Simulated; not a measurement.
Level of theory: DFT PBE, scalar-relativistic, plane waves, PAW. All cells share a 420 eV cutoff and Γ-centred k meshes spaced about 0.3 Å⁻¹ or finer (0.25 for metals, 2π included). No spin polarisation.

All energies are static (0 K, no zero-point motion).

Compare these two cells of CdIn2O2, each relaxed at this level.

A.

```cif
data_structure
_symmetry_space_group_name_H-M 'P-3m1'
_symmetry_Int_Tables_number 164
_cell_length_a 3.3897
_cell_length_b 3.3897
_cell_length_c 8.9337
_cell_angle_alpha 90.000
_cell_angle_beta 90.000
_cell_angle_gamma 120.000
_cell_volume 88.90
loop_
_atom_site_label
_atom_site_type_symbol
_atom_site_symmetry_multiplicity
_atom_site_Wyckoff_symbol
_atom_site_fract_x
_atom_site_fract_y
_atom_site_fract_z
_atom_site_occupancy
Cd1 Cd 1 a 0.00000 0.00000 0.00000 1
In1 In 2 d 0.66667 0.33333 0.32423 1
O1 O 2 d 0.66667 0.33333 0.84685 1
```

B.

```cif
data_structure
_symmetry_space_group_name_H-M 'Ibam'
_symmetry_Int_Tables_number 72
_cell_length_a 6.3162
_cell_length_b 10.1437
_cell_length_c 6.3100
_cell_angle_alpha 90.000
_cell_angle_beta 90.000
_cell_angle_gamma 90.000
_cell_volume 404.28
loop_
_atom_site_label
_atom_site_type_symbol
_atom_site_symmetry_multiplicity
_atom_site_Wyckoff_symbol
_atom_site_fract_x
_atom_site_fract_y
_atom_site_fract_z
_atom_site_occupancy
Cd1 Cd 4 a 0.00000 0.00000 0.25000 1
In1 In 8 j 0.04061 0.65311 0.50000 1
O1 O 8 j 0.39219 0.64366 0.50000 1
```

**Question.** Which is lower in energy, and by how much?

**Answer.** They are level within the accuracy (3 meV/atom apart, with A the lower in these runs). A has space group P-3m1 (No. 164), 17.8 Å³/atom and no gap on its mesh; B has space group Ibam (No. 72), 20.2 Å³/atom and no gap. Counting O atoms around Cd and In (those within 1.25 times the shortest such distance or 1.15 times the sum of covalent radii; the shortest distance is added where it exceeds 1.18 times the sum of covalent radii), A has Cd 6, In 3 from 2.5 Å and B has Cd 4, In 2. Both come from trial cells of a structure search, whose lowest cell (P-3m1, 18.0 Å³/atom) lies 89 meV/atom below the lower of the two.

For metals, differences of a few meV/atom aren't resolved. Weakly bound directions are ill-defined at this level, which has no dispersion term (P-3m1), and this can change margins and order among such cells. Trial moments fell under 0.15 μB along the way in P-3m1 and Ibam; another start might hold them. Cells relaxed within their symmetry can be saddle points. Some types were kept out of the candidates beforehand, so the set may lack a known form.

Wall-clock times with 5 to 10 atoms in the input, where recorded: PBE single point (4 runs), 8.8 to 61 s each; PBE cell relaxation (3 runs), 96 s to 9.1 min each. They ran on one thread of Arm Neoverse V2. Launch command: `dft run input.yaml --threads 1 --pin off --max-ram 2560MiB --backend cpu --events-out ev --progress --plain --runs-dir out`. This isn't a like-for-like benchmark. The hosts were shared with other jobs. The program was a development build.
